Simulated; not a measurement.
Molecular dynamics on a 1×1×1 supercell (4 atoms) of ZnCdSe2 (ordering on zincblende), relaxed with r2SCAN. Forces come from PBEsol in a plane-wave code: Langevin thermostat and barostat (NPT), 1700 K, steps of 1.5 fs. Spin polarisation is off, nuclei are classical, and the run is far too short for thermal averages. The structure comes from a prototype and may be hypothetical.

```yaml
crystal:
  lattice:
    - [2.0794383414, 1.2005642862, 6.8631760779]
    - [-2.0794383414, 1.2005642862, 6.8631760779]
    - [0.0, -2.4011285723, 6.8631760779]
  atoms:
    - { symbol: Zn, position: [1.00040616, 0.00040616, 0.00040616] }
    - { symbol: Cd, position: [0.4981709035, 0.4981709035, 0.4981709035] }
    - { symbol: Se, position: [0.369750401, 0.369750401, 0.369750401] }
    - { symbol: Se, position: [0.8816725355, 0.8816725355, 0.8816725355] }
kpoints:
  mp_grid: { grid: [4, 4, 4] }
hamiltonian:
  xc: pbesol
scf:
  occupations: { method: fermi_dirac, width: 0.146 }
md:
  ensemble: npt_langevin
  temperature: 1700
  timestep: 1.5
  n_steps: 40
  initial_velocities: maxwell_boltzmann
  seed: 2463
```

Command: `dft run input.yaml --threads 4 --pin off --max-ram 3686MiB --backend cpu --events-out ev --progress --plain --runs-dir out`.

Problem. What wall time did it need on 4 threads of Arm Neoverse V1 (shared host), load about 1.1 per core, and how much host memory at the peak?

Solution. About 2.4 min, with a peak of 0.56 GiB.

| step | t (fs) | T (K) | free energy F from step 0 (meV/atom) | kinetic energy (meV/atom) | pressure (GPa) | volume (Å³/atom) | largest force (eV/Å) |
| --- | --- | --- | --- | --- | --- | --- | --- |
| 0 | 0 | 1275 | 0.0 | 164.8 | -0.36 | 25.70 | 0.04 |
| 1 | 1.5 | 1315 | 0.4 | 169.9 | -0.29 | 25.69 | 0.13 |
| 2 | 3 | 1246 | 1.3 | 161.0 | -0.24 | 25.66 | 0.23 |
| 3 | 4.5 | 1315 | 3.0 | 170.0 | -0.08 | 25.63 | 0.34 |
| 4 | 6 | 1231 | 5.2 | 159.1 | 0.05 | 25.58 | 0.44 |
| 5 | 7.5 | 1331 | 8.1 | 172.1 | 0.29 | 25.52 | 0.53 |
| 6 | 9 | 1280 | 11.9 | 165.5 | 0.44 | 25.49 | 0.64 |
| 7 | 10.5 | 1396 | 16.6 | 180.4 | 0.71 | 25.44 | 0.76 |
| 8 | 12 | 1349 | 22.3 | 174.4 | 0.93 | 25.39 | 0.88 |
| 9 | 13.5 | 1266 | 28.7 | 163.6 | 1.13 | 25.34 | 1.00 |
| 10 | 15 | 1156 | 35.4 | 149.4 | 1.26 | 25.32 | 1.11 |
| 11 | 16.5 | 1059 | 42.2 | 136.8 | 1.36 | 25.31 | 1.22 |
| 12 | 18 | 1048 | 49.3 | 135.4 | 1.51 | 25.31 | 1.32 |
| 13 | 19.5 | 992 | 56.7 | 128.3 | 1.67 | 25.29 | 1.41 |
| 14 | 21 | 1171 | 64.8 | 151.4 | 1.95 | 25.28 | 1.52 |
| 15 | 22.5 | 1262 | 73.6 | 163.2 | 2.17 | 25.28 | 1.64 |
| 16 | 24 | 948 | 81.8 | 122.5 | 2.14 | 25.29 | 1.75 |
| 17 | 25.5 | 765 | 89.1 | 98.9 | 2.12 | 25.32 | 1.86 |
| 18 | 27 | 838 | 96.4 | 108.4 | 2.20 | 25.36 | 1.96 |
| 19 | 28.5 | 827 | 103.5 | 106.9 | 2.21 | 25.41 | 2.03 |
| 20 | 30 | 748 | 109.8 | 96.7 | 2.14 | 25.48 | 2.11 |
| 21 | 31.5 | 630 | 114.8 | 81.4 | 2.00 | 25.56 | 2.17 |
| 22 | 33 | 892 | 119.1 | 115.3 | 2.03 | 25.65 | 2.23 |
| 23 | 34.5 | 687 | 122.5 | 88.8 | 1.77 | 25.75 | 2.27 |
| 24 | 36 | 605 | 124.6 | 78.1 | 1.57 | 25.84 | 2.28 |
| 25 | 37.5 | 397 | 125.8 | 51.3 | 1.30 | 25.93 | 2.28 |
| 26 | 39 | 340 | 126.0 | 43.9 | 1.11 | 26.02 | 2.24 |
| 27 | 40.5 | 232 | 125.9 | 30.0 | 0.91 | 26.08 | 2.20 |
| 28 | 42 | 175 | 125.1 | 22.6 | 0.75 | 26.15 | 2.15 |
| 29 | 43.5 | 136 | 123.6 | 17.6 | 0.59 | 26.20 | 2.10 |
| 30 | 45 | 111 | 122.1 | 14.4 | 0.47 | 26.24 | 2.06 |
| 31 | 46.5 | 233 | 119.9 | 30.1 | 0.44 | 26.27 | 2.00 |
| 32 | 48 | 255 | 117.4 | 32.9 | 0.36 | 26.30 | 1.93 |
| 33 | 49.5 | 290 | 115.7 | 37.5 | 0.29 | 26.33 | 1.86 |
| 34 | 51 | 596 | 113.8 | 77.0 | 0.36 | 26.35 | 1.79 |
| 35 | 52.5 | 745 | 110.6 | 96.3 | 0.33 | 26.37 | 1.71 |
| 36 | 54 | 698 | 107.5 | 90.3 | 0.23 | 26.38 | 1.63 |
| 37 | 55.5 | 710 | 105.3 | 91.7 | 0.20 | 26.37 | 1.58 |
| 38 | 57 | 772 | 103.0 | 99.8 | 0.20 | 26.36 | 1.51 |
| 39 | 58.5 | 970 | 100.6 | 125.4 | 0.26 | 26.35 | 1.49 |
| 40 | 60 | 1064 | 98.7 | 137.6 | 0.29 | 26.33 | 1.53 |

The temperature starts at 1275 K, is lowest at step 30 (111 K, 45 fs) and ends at 1064 K. The thermostat hasn't had time to restore it. The atoms start on their lattice sites with kinetic energy alone, so much of it first passes into potential energy. The first value is 3/4 of the setting, since velocities are drawn without the motion of the centre of mass and T is counted over all atoms.

Positions (Å) and forces (eV/Å) at step 40:
```
cell (Å): 2.096 1.210 6.919; -2.096 1.210 6.919; 0.000 -2.421 6.919
Zn   2.170   1.340   6.770     0.026  -0.411   1.274
Cd  -0.079  -0.262  10.423    -0.424   1.086  -0.998
Se   0.065  -0.025   7.687    -0.105   0.469   0.088
Se  -0.117   0.054  18.309     0.502  -1.145  -0.364
```
